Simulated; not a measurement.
An ordered 6-atom cell of In2GaN3 on the zincblende lattice (I-4m2), relaxed with r2SCAN. Space group I-4m2 (No. 119), tetragonal; a = 3.402 Å, c = 14.605 Å in the conventional setting, 14.09 Å³ an atom. Around Ga lie 4 N at 1.99 Å; around N lie 2 Ga at 1.99 Å and 2 In at 2.15 Å; around In lie 4 N at 2.15 Å; around N lie 4 In at 2.15 Å.

The questions ask for values computed with an electronic-structure code on this geometry. Simulation only: non-magnetic, and no claim that this is the phase found in nature.

Given (10×10×10 mesh): PBE gives a direct gap of 0.03 eV at Γ. (With 0.02 eV of smearing so small a gap leaves both edges partly filled, and it could close between the points sampled.)

Task: How does the gap change from PBE to PBE+SOC (10×10×10)?

Result: With PBE+SOC the gap is 0.03 eV and direct, at Γ. (With 0.02 eV of smearing so small a gap leaves both edges partly filled, and it could close between the points sampled.) The gap differs by 0.00 eV from PBE's.

Task: Estimate the gap with r2SCAN on 10×10×10.

Result: The r2SCAN gap is direct at Γ: 0.32 eV. The gap differs by +0.29 eV from PBE's.

Task: Roughly how does the cost of the HSE06 run (6×6×6) compare with r2SCAN's (10×10×10)?

Result: About 11 times as much (13 core-minutes against 70 core-seconds, on 4 threads of Arm Neoverse V2, on a shared host).

Only the levels marked +SOC include spin-orbit coupling.

Gaps under 0.1 eV (PBE, PBE+SOC) can't be told from a closed one: the bands may be in normal order or already inverted, which a gap's size doesn't show.
